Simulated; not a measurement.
All numbers below come from DFT PBE, scalar-relativistic, plane waves, PAW. All cells share a 420 eV cutoff and Γ-centred k meshes spaced about 0.3 Å⁻¹ or finer (0.25 for metals, 2π included). No spin polarisation.

All energies are static (0 K, no zero-point motion).

Two forms of Mg₂CdO₃ were relaxed alike.

A.

```yaml
crystal:
  lattice:
    - [2.74057, -4.73181, 0.00000]
    - [2.74057, 4.73181, 0.00000]
    - [-1.82853, 0.00000, 5.11678]
  atoms:
    - { symbol: Mg, position: [0.58635, 0.41365, 0.75000] }
    - { symbol: Mg, position: [0.41365, 0.58635, 0.25000] }
    - { symbol: Mg, position: [0.74875, 0.25125, 0.25000] }
    - { symbol: Mg, position: [0.25125, 0.74875, 0.75000] }
    - { symbol: Cd, position: [0.92110, 0.07890, 0.75000] }
    - { symbol: Cd, position: [0.07890, 0.92110, 0.25000] }
    - { symbol: O, position: [0.18310, 0.37034, 0.49196] }
    - { symbol: O, position: [0.62967, 0.81690, 0.00804] }
    - { symbol: O, position: [0.81690, 0.62967, 0.50804] }
    - { symbol: O, position: [0.37034, 0.18310, 0.99196] }
    - { symbol: O, position: [0.50000, 0.00000, 0.50000] }
    - { symbol: O, position: [0.00000, 0.50000, 0.00000] }
```

B.

```yaml
crystal:
  lattice:
    - [3.11839, 0.00000, 0.00000]
    - [-1.55920, 2.70061, 0.00000]
    - [0.00000, 0.00000, 7.78646]
  atoms:
    - { symbol: Mg, position: [0.33333, 0.66667, 0.34372] }
    - { symbol: Mg, position: [0.66667, 0.33333, 0.65628] }
    - { symbol: Cd, position: [0.00000, 0.00000, 0.00000] }
    - { symbol: O, position: [0.66667, 0.33333, 0.19497] }
    - { symbol: O, position: [0.33333, 0.66667, 0.80503] }
    - { symbol: O, position: [0.00000, 0.00000, 0.50000] }
```

Question: Which is lower in energy, and by how much?

Answer: B is lower, by 23 meV/atom. A has Mg and Cd ordered on rock salt sites, space group C2/c (No. 15), 11.1 Å³/atom and a gap of 1.48 eV on its mesh; B has Mg and Cd ordered on rock salt sites, space group P-3m1 (No. 164), 10.9 Å³/atom and a gap of 1.95 eV. In A, around Mg on its first site lie 2 O at 2.08 Å and 4 O at 2.21–2.28 Å; Cd has 6 O at 2.26–2.39 Å, 2 Cd at 3.10 Å and 10 Mg at 3.12–3.18 Å; O on a site of symmetry 1 is surrounded by 4 Mg at 2.08–2.28 Å and 2 Cd at 2.31–2.39 Å; 2 more sites not described. In B, around Mg lie 6 O at 2.14–2.17 Å; Cd has 6 O at 2.36 Å; around O on a site of symmetry 3m lie 3 Mg at 2.14 Å and 3 Cd at 2.36 Å; 1 more site not described. Both come from trial cells of a structure search.

Kohn–Sham gaps at this level usually fall short of measured ones. With atoms moved at random, B came back. A had no clear such test and can be a saddle point.

Of two of the runs behind this (PBE cell relaxation; inputs of 6 to 12 atoms), the shorter needed 49 s of wall time and the longer 3.5 min, on one thread of Arm Neoverse V2. Launch command: `dft run input.yaml --threads 1 --pin off --max-ram 2560MiB --backend cpu --events-out ev --progress --plain --runs-dir out`. The hosts were shared with other jobs. The program was a development build.
